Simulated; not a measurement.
# The I–V curve of a TiC/AlN/TiC junction, part 3 of 4

Wanted: I(V) for TiC/AlN/TiC. Both electrodes are TiC rock salt(001); the barrier is AlN zinc blende(001) (N and N faces). In the first transport cell, after relaxation, the nearest pair of electrode and barrier is Ti–N at 2.24 Å, at a slant, at the lower face and Ti–N at 2.22 Å, at a slant, at the upper one. All share a net of side 3.111 Å, which strains the lower electrode by +1.6 % and the barrier by +0.0 %, against typed lattice constants near PBE's. The first steps treat the bulk electrodes alone.

PBE DFT, plane waves, PAW files (the session's first sound run).

So far. Step 3 (Relaxing the interfaces): The largest force component on a free atom ends at 0.027 eV/Å. The work functions of the outer faces are 4.43 and 4.46 eV.

### 4. Current under bias

This step: PBE DFT, plane waves, PAW files; current against voltage, self-consistent between two reservoirs.

System of this step: TiC/AlN/TiC. The cell holds 57 atoms: 24 C, 24 Ti, 5 N and 4 Al. Cell: a = 3.111 Å, b = 3.111 Å, c = 73.379 Å, α = 90.0°, β = 90.0°, γ = 90.0°. Regions: left electrode, 24 atoms (12 C and 12 Ti); barrier, 9 atoms (5 N and 4 Al); right electrode, 24 atoms (12 C and 12 Ti). Vacuum lies along c.

Under bias the potential drop changes the barrier, so density and potential are solved anew at each voltage between two reservoirs. The leads must hold the reservoirs as well as the screening charge.

input.yaml

```yaml
crystal:
  lattice:
    - [3.111, 0.0, 0.0]
    - [0.0, 3.111, 0.0]
    - [0.0, 0.0, 73.3788087406]
  atoms:
    - { symbol: C, position: [0.5, 0.5, 0.0953953889] }
    - { symbol: Ti, position: [0.0, 0.0, 0.0953953889] }
    - { symbol: C, position: [0.0, 0.0, 0.1247091177] }
    - { symbol: Ti, position: [0.5, 0.5, 0.1247091177] }
    - { symbol: C, position: [0.5, 0.5, 0.1540228464] }
    - { symbol: Ti, position: [0.0, 0.0, 0.1540228464] }
    - { symbol: C, position: [0.0, 0.0, 0.1833365751] }
    - { symbol: Ti, position: [0.5, 0.5, 0.1833365751] }
    - { symbol: C, position: [0.5, 0.5, 0.2126503038] }
    - { symbol: Ti, position: [0.0, 0.0, 0.2126503038] }
    - { symbol: C, position: [0.0, 0.0, 0.2419640326] }
    - { symbol: Ti, position: [0.5, 0.5, 0.2419640326] }
    - { symbol: C, position: [0.5, 0.5, 0.2712777613] }
    - { symbol: Ti, position: [0.0, 0.0, 0.2712777613] }
    - { symbol: C, position: [0.0, 0.0, 0.30059149] }
    - { symbol: Ti, position: [0.5, 0.5, 0.30059149] }
    - { symbol: C, position: [0.5, 0.5, 0.3299052187] }
    - { symbol: Ti, position: [0.0, 0.0, 0.3299052187] }
    - { symbol: C, position: [0.0, 0.0, 0.3592189475] }
    - { symbol: Ti, position: [0.5, 0.5, 0.3592189475] }
    - { symbol: C, position: [0.5, 0.5, 0.3885326762] }
    - { symbol: Ti, position: [0.0, 0.0, 0.3885326762] }
    - { symbol: C, position: [0.0, 0.0, 0.4171132548] }
    - { symbol: Ti, position: [0.5, 0.5, 0.4176679339] }
    - { symbol: "N", position: [0.5, 0.0, 0.4396310386] }
    - { symbol: Al, position: [0.5, 0.5, 0.4552194631] }
    - { symbol: "N", position: [0.0, 0.5, 0.4699457065] }
    - { symbol: Al, position: [0.0, 0.0, 0.4852844429] }
    - { symbol: "N", position: [0.5, 0.0, 0.4999465874] }
    - { symbol: Al, position: [0.5, 0.5, 0.5153044227] }
    - { symbol: "N", position: [0.0, 0.5, 0.5299568762] }
    - { symbol: Al, position: [0.0, 0.0, 0.5454292758] }
    - { symbol: "N", position: [0.5, 0.0, 0.5596288384] }
    - { symbol: C, position: [0.0, 0.0, 0.5835038543] }
    - { symbol: Ti, position: [0.5, 0.5, 0.5811813349] }
    - { symbol: C, position: [0.5, 0.5, 0.6114673238] }
    - { symbol: Ti, position: [0.0, 0.0, 0.6114673238] }
    - { symbol: C, position: [0.0, 0.0, 0.6407810525] }
    - { symbol: Ti, position: [0.5, 0.5, 0.6407810525] }
    - { symbol: C, position: [0.5, 0.5, 0.6700947813] }
    - { symbol: Ti, position: [0.0, 0.0, 0.6700947813] }
    - { symbol: C, position: [0.0, 0.0, 0.69940851] }
    - { symbol: Ti, position: [0.5, 0.5, 0.69940851] }
    - { symbol: C, position: [0.5, 0.5, 0.7287222387] }
    - { symbol: Ti, position: [0.0, 0.0, 0.7287222387] }
    - { symbol: C, position: [0.0, 0.0, 0.7580359674] }
    - { symbol: Ti, position: [0.5, 0.5, 0.7580359674] }
    - { symbol: C, position: [0.5, 0.5, 0.7873496962] }
    - { symbol: Ti, position: [0.0, 0.0, 0.7873496962] }
    - { symbol: C, position: [0.0, 0.0, 0.8166634249] }
    - { symbol: Ti, position: [0.5, 0.5, 0.8166634249] }
    - { symbol: C, position: [0.5, 0.5, 0.8459771536] }
    - { symbol: Ti, position: [0.0, 0.0, 0.8459771536] }
    - { symbol: C, position: [0.0, 0.0, 0.8752908823] }
    - { symbol: Ti, position: [0.5, 0.5, 0.8752908823] }
    - { symbol: C, position: [0.5, 0.5, 0.9046046111] }
    - { symbol: Ti, position: [0.0, 0.0, 0.9046046111] }
kpoints:
  mp_grid: { grid: [10, 10, 1] }
scf:
  occupations: { method: fermi_dirac, width: 0.1 }
  max_iter: 150
hamiltonian:
  xc: pbe
output:
  current_voltage:
    bias: [0.5, 0.6, 1.8, 2.0]
    kmesh: [16, 16]
    leads: [[10, 12], [45, 47]]
    electrode_ends: [23, 34]
  write_potential: true
  write_density: true
  volumetric_format: npy
  elf: true
```

Launch:

```sh
$ dft run input.yaml --threads 4 --pin off --max-ram 16384MiB --backend cpu --events-out ev --progress --plain --runs-dir out
```

Numbers of over 12 decimals in the logs are rounded to 6 here.

The log of the run:

```text
[...]
Crystal: 57 atoms, lattice volume = 710.184 Å³
Basis set: ecut = 420 eV, 13989 PW (Γ)
Bands: 268, of which v1, the nominal top of the filled ones, is band 211 counted from 1 (210 counted from 0)
Symmetry: 4 space group operations
[...]
k-points: 36 of 100
[...]
SCF iter   1: F=—  HF=-70127.828194 eV  |F-HF|=—  |Δ(HF+E_count)|=         —  Δρ=6.81e-3  dr2=2.60e1  ethr=1.77e-3  ⟨swp⟩=7.2  Hψ=40562  notcnv=0  defer=10
[...]
SCF iter  11: F=-70127.714332 eV  HF=-70127.714332 eV  |F-HF|=2.26e-8  |Δ(HF+E_count)|=   1.73e-8  Δρ=1.51e-6  dr2=2.80e-8  ethr=2.38e-11  ⟨swp⟩=32.2  Hψ=34142  notcnv=0
SCF 1 converged in 11 iterations: F = -70127.714332 eV  dr2 = 2.80e-8
[...]
bias +0 V, iteration  1: dr2 5.90e-2 eV, mean Fermi level 10.4762 eV
bias +0 V, iteration  2: dr2 1.51e-2 eV, mean Fermi level 10.4793 eV
bias +0 V, iteration  3: dr2 2.27e-3 eV, mean Fermi level 10.4785 eV
bias +0 V, iteration  4: dr2 1.10e-3 eV, mean Fermi level 10.4794 eV
bias +0 V, iteration  5: dr2 1.53e-4 eV, mean Fermi level 10.4799 eV
bias +0 V, iteration  6: dr2 6.47e-6 eV, mean Fermi level 10.4802 eV
bias +0 V, iteration  7: dr2 1.36e-6 eV, mean Fermi level 10.4802 eV
bias +0 V, iteration  8: dr2 9.59e-7 eV, mean Fermi level 10.4802 eV
bias +0 V, iteration  9: dr2 2.18e-8 eV, mean Fermi level 10.4802 eV
bias +0.5 V, iteration  1: dr2 1.39e2 eV, mean Fermi level 10.4604 eV
bias +0.5 V, iteration  2: dr2 2.19e1 eV, mean Fermi level 10.4676 eV
bias +0.5 V, iteration  3: dr2 1.77e0 eV, mean Fermi level 10.4738 eV
bias +0.5 V, iteration  4: dr2 7.58e-2 eV, mean Fermi level 10.4782 eV
bias +0.5 V, iteration  5: dr2 3.32e-3 eV, mean Fermi level 10.4787 eV
bias +0.5 V, iteration  6: dr2 1.53e-4 eV, mean Fermi level 10.4787 eV
bias +0.5 V, iteration  7: dr2 1.56e-4 eV, mean Fermi level 10.4788 eV
bias +0.5 V, iteration  8: dr2 7.10e-6 eV, mean Fermi level 10.4788 eV
bias +0.5 V, iteration  9: dr2 2.91e-7 eV, mean Fermi level 10.4787 eV
bias +0.5 V, iteration 10: dr2 4.80e-8 eV, mean Fermi level 10.4787 eV
bias +0.6 V, iteration  1: dr2 2.39e-4 eV, mean Fermi level 10.4790 eV
bias +0.6 V, iteration  2: dr2 1.09e-5 eV, mean Fermi level 10.4789 eV
bias +0.6 V, iteration  3: dr2 2.19e-5 eV, mean Fermi level 10.4787 eV
bias +0.6 V, iteration  4: dr2 1.79e-5 eV, mean Fermi level 10.4787 eV
bias +0.6 V, iteration  5: dr2 2.50e-6 eV, mean Fermi level 10.4786 eV
bias +0.6 V, iteration  6: dr2 3.26e-7 eV, mean Fermi level 10.4786 eV
bias +0.6 V, iteration  7: dr2 1.62e-7 eV, mean Fermi level 10.4786 eV
bias +0.6 V, iteration  8: dr2 2.10e-6 eV, mean Fermi level 10.4785 eV
bias +0.6 V, iteration  9: dr2 3.69e-9 eV, mean Fermi level 10.4786 eV
bias +1.8 V, iteration  1: dr2 2.05e2 eV, mean Fermi level 10.4634 eV
bias +1.8 V, iteration  2: dr2 4.77e1 eV, mean Fermi level 10.4788 eV
bias +1.8 V, iteration  3: dr2 1.56e1 eV, mean Fermi level 10.4729 eV
bias +1.8 V, iteration  4: dr2 6.61e-1 eV, mean Fermi level 10.4837 eV
bias +1.8 V, iteration  5: dr2 1.11e-1 eV, mean Fermi level 10.4815 eV
bias +1.8 V, iteration  6: dr2 2.97e-2 eV, mean Fermi level 10.4799 eV
bias +1.8 V, iteration  7: dr2 7.00e-3 eV, mean Fermi level 10.4774 eV
bias +1.8 V, iteration  8: dr2 7.57e-4 eV, mean Fermi level 10.4771 eV
bias +1.8 V, iteration  9: dr2 1.23e-4 eV, mean Fermi level 10.4766 eV
bias +1.8 V, iteration 10: dr2 1.84e-5 eV, mean Fermi level 10.4765 eV
bias +1.8 V, iteration 11: dr2 1.13e-5 eV, mean Fermi level 10.4765 eV
bias +1.8 V, iteration 12: dr2 2.53e-6 eV, mean Fermi level 10.4765 eV
bias +1.8 V, iteration 13: dr2 5.67e-7 eV, mean Fermi level 10.4765 eV
bias +1.8 V, iteration 14: dr2 8.81e-8 eV, mean Fermi level 10.4765 eV
bias +2 V, iteration  1: dr2 3.30e-4 eV, mean Fermi level 10.4771 eV
bias +2 V, iteration  2: dr2 9.86e-5 eV, mean Fermi level 10.4771 eV
bias +2 V, iteration  3: dr2 6.54e-5 eV, mean Fermi level 10.4767 eV
bias +2 V, iteration  4: dr2 6.28e-5 eV, mean Fermi level 10.4765 eV
bias +2 V, iteration  5: dr2 1.13e-5 eV, mean Fermi level 10.4763 eV
bias +2 V, iteration  6: dr2 6.96e-6 eV, mean Fermi level 10.4763 eV
bias +2 V, iteration  7: dr2 6.29e-7 eV, mean Fermi level 10.4762 eV
bias +2 V, iteration  8: dr2 9.54e-8 eV, mean Fermi level 10.4762 eV
transmission: 342 of 3402 steps passed
transmission: 686 of 3402 steps passed
[...]
transmission: 3402 of 3402 steps passed
WARN: The output density's exchange-correlation potential varies sharply where the density is thin. Do not read a vacuum level from v_tot or v_xc, or from such a field of the output density. On a cell that repeats whose density bears no net charge and no dipole along the vacuum's axis use v_es (v_loc + v_h of the components); under efield.dipole_correction with no amplitude use v_es + v_field, which holds any externa [...]
SCF converged after 11 iterations
Free energy (F): -70127.714332 eV
[...]
Internal energy: -70127.380208 eV  (E = F + TS)
E sigma→0 (E₀):  -70127.547270 eV
Entropy (-TS):   -0.334123 eV (-5.862 meV/atom)
Fermi energy:    10.472539 eV
[...]
--- Band table (eV; the first three rows and the last of 36) ---
  k-point 0: bands = [... 207 lower, 10.3924, 10.3950, 10.4178, 10.4220, 10.4292, 10.5926, 10.6341, 10.6472, ... 53 higher]
  k-point 1: bands = [... 207 lower, 10.5785, 10.6052, 10.6105, 10.6115, 10.6125, 10.6207, 10.6329, 10.6485, ... 53 higher]
  k-point 2: bands = [... 207 lower, 9.7884, 9.9257, 10.1108, 10.6494, 11.0374, 11.3499, 11.3870, 11.3887, ... 53 higher]
  k-point 35: bands = [... 207 lower, 10.0989, 10.1272, 10.1344, 10.5936, 10.6268, 10.6783, 10.6827, 10.7252, ... 53 higher]
--- Current–voltage curve ---
  leads      : [10, 12] from 7.00 to 28.51 and [45, 47] from 44.87 to 66.38 Å, reservoirs outside 20.69 and 52.69
  electrodes : end at 30.65 and 42.65 Å
  density    : 484 bands, filled at a thermal energy of 1.000e-1 eV; current at 300 K
  bias (V)   current (A)   every other point   every other energy   edges, levels   drop (V)   electrons moved   misfit (meV)   iterations
        +0      0.0000e0            0.0000e0             0.0000e0        0.0000e0     +0.000            0.00e0           40.2   9
      +0.5     8.4669e-9           6.0995e-9            8.4881e-9      1.2038e-11     +0.495           3.58e-3           38.5   10
[...]
+2     3.9825e-8           3.5059e-8            3.9839e-8      5.5924e-11     +1.980           1.49e-2           39.9   8
  At 0 V the conductance is 1.4622e-8 S, 1.5108e11 S/m².
```

The job ended after 2.1 h (4 threads of Arm Neoverse V2, shared host; peak memory 12 GiB).

This step gave:

| Property | Result |
| --- | --- |
| free energy | -70127.7143 eV |
| Fermi energy | 10.47 eV |
| conductance at zero bias | 1.51e11 S/m² |

Checks by voltage:

| bias (V) | current density (ampere/m²) | current on every other mesh point (ampere) | drop across the junction (V) | electrons moved | electrons in bound states | misfit, lower lead (eV) | misfit, upper lead (eV) | iterations |
| --- | --- | --- | --- | --- | --- | --- | --- | --- |
| 0 | 0 | 0 | 0 | 0 | 0 | 0.03794 | 0.04015 | 9 |
| 0.5 | 8.75e10 | 6.10e-9 | 0.4947 | 0.003578 | 2.37e-4 | 0.03847 | 0.03727 | 10 |
| 0.6 | 9.87e10 | 7.11e-9 | 0.5937 | 0.004309 | 2.85e-4 | 0.03859 | 0.03665 | 9 |
| 1.8 | 3.02e11 | 2.90e-8 | 1.782 | 0.0133 | 8.93e-4 | 0.03976 | 0.03024 | 14 |
| 2 | 4.11e11 | 3.51e-8 | 1.98 | 0.01488 | 0.001 | 0.03992 | 0.02935 | 8 |

Cell area 9.678 Å^2. Current through one cell against bias:

| bias (V) | current through one cell (nA) |
| --- | --- |
| 0.000 | 0 |
| 0.500 | 8.47 |
| 0.600 | 9.55 |
| 1.800 | 29.2 |
| 2.000 | 39.8 |

Bias 0 V. The transmission and channels, zone mean by energy, zero at the mean Fermi level:

| energy (eV) | transmission | channels, left | channels, right |
| --- | --- | --- | --- |
| -0.259 | 3.7e-4 | 0.422 | 0.422 |
| -0.233 | 2.7e-4 | 0.375 | 0.406 |
| -0.207 | 2.4e-4 | 0.359 | 0.359 |
| -0.181 | 1.6e-4 | 0.336 | 0.336 |
| -0.155 | 1.6e-4 | 0.352 | 0.352 |
| -0.129 | 3.5e-4 | 0.352 | 0.352 |
| -0.103 | 2.2e-4 | 0.414 | 0.414 |
| -0.078 | 2.0e-4 | 0.430 | 0.430 |
| -0.052 | 1.9e-4 | 0.398 | 0.398 |
| -0.026 | 1.8e-4 | 0.398 | 0.391 |
| 0.000 | 1.8e-4 | 0.367 | 0.398 |
| 0.026 | 1.8e-4 | 0.383 | 0.383 |
| 0.052 | 1.9e-4 | 0.383 | 0.383 |
| 0.078 | 2.6e-4 | 0.430 | 0.430 |
| 0.103 | 2.8e-4 | 0.430 | 0.430 |
| 0.129 | 2.2e-4 | 0.383 | 0.383 |
| 0.155 | 2.7e-4 | 0.383 | 0.383 |
| 0.181 | 3.0e-4 | 0.383 | 0.383 |
| 0.207 | 3.2e-4 | 0.383 | 0.383 |
| 0.233 | 3.5e-4 | 0.430 | 0.430 |
| 0.259 | 4.1e-4 | 0.445 | 0.445 |

Bias 2 V. The transmission and channels, zone mean by energy, zero at the mean Fermi level:

| energy (eV) | transmission | channels, left | channels, right |
| --- | --- | --- | --- |
| -1.27 | 4.2e-4 | 2.52 | 0.422 |
| -1.19 | 3.0e-4 | 2.49 | 0.359 |
| -1.14 | 3.1e-4 | 2.32 | 0.352 |
| -1.11 | 9.2e-4 | 2.13 | 0.352 |
| -1.06 | 3.0e-4 | 2.21 | 0.430 |
| -0.98 | 2.2e-4 | 2.08 | 0.367 |
| -0.93 | 2.1e-4 | 2.14 | 0.383 |
| -0.85 | 1.6e-4 | 2.02 | 0.383 |
| -0.78 | 1.8e-4 | 1.77 | 0.383 |
| -0.72 | 2.2e-4 | 1.77 | 0.445 |
| -0.65 | 2.0e-4 | 1.75 | 0.555 |
| -0.59 | 2.2e-4 | 1.68 | 0.555 |
| -0.52 | 1.8e-4 | 1.66 | 0.539 |
| -0.44 | 1.7e-4 | 1.41 | 0.617 |
| -0.39 | 2.4e-4 | 1.31 | 0.648 |
| -0.31 | 4.3e-4 | 1.33 | 0.688 |
| -0.23 | 3.7e-4 | 1.28 | 0.797 |
| -0.18 | 4.4e-4 | 1.25 | 0.824 |
| -0.10 | 3.9e-4 | 1.16 | 0.840 |
| -0.03 | 2.4e-4 | 1.09 | 0.871 |
| 0.00 | 2.0e-4 | 0.969 | 0.934 |
| 0.03 | 1.9e-4 | 0.984 | 0.934 |
| 0.10 | 1.8e-4 | 0.953 | 1.03 |
| 0.18 | 1.7e-4 | 0.922 | 0.980 |
| 0.23 | 2.0e-4 | 0.844 | 0.980 |
| 0.31 | 1.2e-4 | 0.812 | 1.03 |
| 0.39 | 9.8e-5 | 0.75 | 1.06 |
| 0.44 | 1.1e-4 | 0.672 | 1.11 |
| 0.52 | 1.3e-4 | 0.594 | 1.21 |
| 0.57 | 9.8e-4 | 0.594 | 1.18 |
| 0.59 | 1.7e-4 | 0.5 | 1.25 |
| 0.65 | 1.2e-4 | 0.453 | 1.21 |
| 0.72 | 1.4e-4 | 0.422 | 1.18 |
| 0.78 | 1.1e-4 | 0.375 | 1.21 |
| 0.85 | 3.0e-4 | 0.352 | 1.35 |
| 0.93 | 0.00146 | 0.414 | 1.37 |
| 0.98 | 6.2e-4 | 0.398 | 1.41 |
| 1.06 | 4.1e-4 | 0.383 | 1.46 |
| 1.14 | 5.5e-4 | 0.383 | 1.54 |
| 1.19 | 6.3e-4 | 0.383 | 1.57 |
| 1.27 | 8.0e-4 | 0.445 | 1.62 |

The Hartree potential energy less that at 0 V, planar mean by z:

| z (Å) | 0.5 V (eV) | 0.6 V (eV) | 1.8 V (eV) | 2 V (eV) |
| --- | --- | --- | --- | --- |
| 0 | -0.00255 | -0.00339 | -0.00423 | -0.00241 |
| 5 | 0.218 | 0.262 | 0.790 | 0.879 |
| 10 | 0.247 | 0.297 | 0.891 | 0.990 |
| 15 | 0.248 | 0.298 | 0.895 | 0.994 |
| 20 | 0.248 | 0.297 | 0.893 | 0.992 |
| 25 | 0.248 | 0.298 | 0.895 | 0.995 |
| 30 | 0.250 | 0.301 | 0.904 | 1.01 |
| 35 | 0.108 | 0.130 | 0.380 | 0.419 |
| 40 | -0.181 | -0.218 | -0.663 | -0.739 |
| 45 | -0.251 | -0.301 | -0.903 | -1.00 |
| 50 | -0.249 | -0.299 | -0.897 | -0.997 |
| 55 | -0.245 | -0.294 | -0.881 | -0.980 |
| 60 | -0.250 | -0.300 | -0.900 | -1.00 |
| 65 | -0.250 | -0.300 | -0.899 | -0.998 |
| 70 | -0.155 | -0.186 | -0.555 | -0.614 |

Electrostatic potential energy in the ca plane at fractional y = 0.000, with atoms of Ti and C and N and Al within 0.2 Å of it. With pseudopotentials it is smooth inside the atoms' cores, unlike the true potential.

Ten even steps from '0' (-44 eV) to '9' (13 eV), each cell a mean:
```
76786799999986787799950168532358820388532358
87667899999997667899987799754579987899754579
99887337999999887437999999988899999999988899
99995004999999995003999999999999999999999999
99996005999999996105999999999999999999999999
98777779999998777779999999876789999999876789
86676899999986676899973478633368853588633469
76887799999986887799830047532348700178422358
```
Columns run along c (16.0 Å, from fractional 0.47 to 0.69 of the cell; values clipped at the 3rd and 97th percentile), rows up along a (3.1 Å). Atoms in or near the plane, at fractional coordinates: Al at (0.49, 0.00), N at (0.50, 0.50), Al at (0.55, 0.00), N at (0.56, 0.50), C at (0.58, 0.00), Ti at (0.61, 0.00), C at (0.64, 0.00), Ti at (0.67, 0.00).

Valence density in the ca plane at fractional y = 0.000, with atoms of Ti and C and N and Al within 0.2 Å of it. It is the smooth field of the valence electrons, not physical close to the nuclei.

Values in units of 1e0 e/Å³, 5 rows by 16 columns, each cell a mean:
```
0.8 1.3 0.7 4.3 2.1 1.1 0.7 0.2 0.1 0.1 0.1 0.3 0.2 0.1 0.1 0.2
0.2 0.4 0.2 0.4 0.2 0.3 0.4 1.6 0.4 0.1 0.2 1.3 1.2 0.1 0.1 0.6
0.1 0.2 0.2 0.2 0.2 0.2 0.5 3.0 0.7 0.1 0.2 2.1 2.0 0.1 0.1 0.9
0.3 0.6 0.3 0.9 0.5 0.5 0.5 0.9 0.3 0.1 0.1 0.9 0.7 0.1 0.1 0.5
1.1 1.5 0.8 5.9 2.9 1.2 0.8 0.1 0.1 0.1 0.1 0.2 0.1 0.1 0.1 0.1
```
Columns run along c (16.0 Å, from fractional 0.34 to 0.56 of the cell), rows up along a (3.1 Å). Atoms in or near the plane, at fractional coordinates: C at (0.36, 0.00), Ti at (0.39, 0.00), C at (0.42, 0.00), N at (0.44, 0.50), Al at (0.49, 0.00), N at (0.50, 0.50), Al at (0.55, 0.00).

ELF in the ca plane at fractional y = 0.000, with atoms of Ti and C and N and Al within 0.2 Å of it. It is the smooth field of the valence electrons, not physical close to the nuclei.

Ten even steps from '0' (0.02) to '9' (0.87), each cell a mean:
```
01100014420000100014313654753635527746844635
00100489863100110389852589851354126889831354
00013899887310012799885356631000014666520000
10014894179510003784167212211112112222211121
10014896588510003797576223321111112344321111
00112799986200111699973478840121015788630121
00100058641000110047623678852566327878832666
01100001100000100001114621654613638614845504
```
Columns run along c (16.0 Å, from fractional 0.46 to 0.68 of the cell), rows up along a (3.1 Å). Atoms in or near the plane, at fractional coordinates: Al at (0.49, 0.00), N at (0.50, 0.50), Al at (0.55, 0.00), N at (0.56, 0.50), C at (0.58, 0.00), Ti at (0.61, 0.00), C at (0.64, 0.00), Ti at (0.67, 0.00).

All 5 points reached self-consistency. On every other mesh point the currents change by up to 28 %. The leads' potential repeats within 40 meV, on the large side, so longer leads could move the currents.

[end of part 3 of 4]

[Logs are printed without paths, hosts, clocks, repeated set-up lines and the standing remarks that a program may print on its own settings, such as how far it seeks lower states.]

[Hosts, paths, dates, database ids (printed as entryN), source tags and the programs' standing remarks are cut or masked in the printed files.]
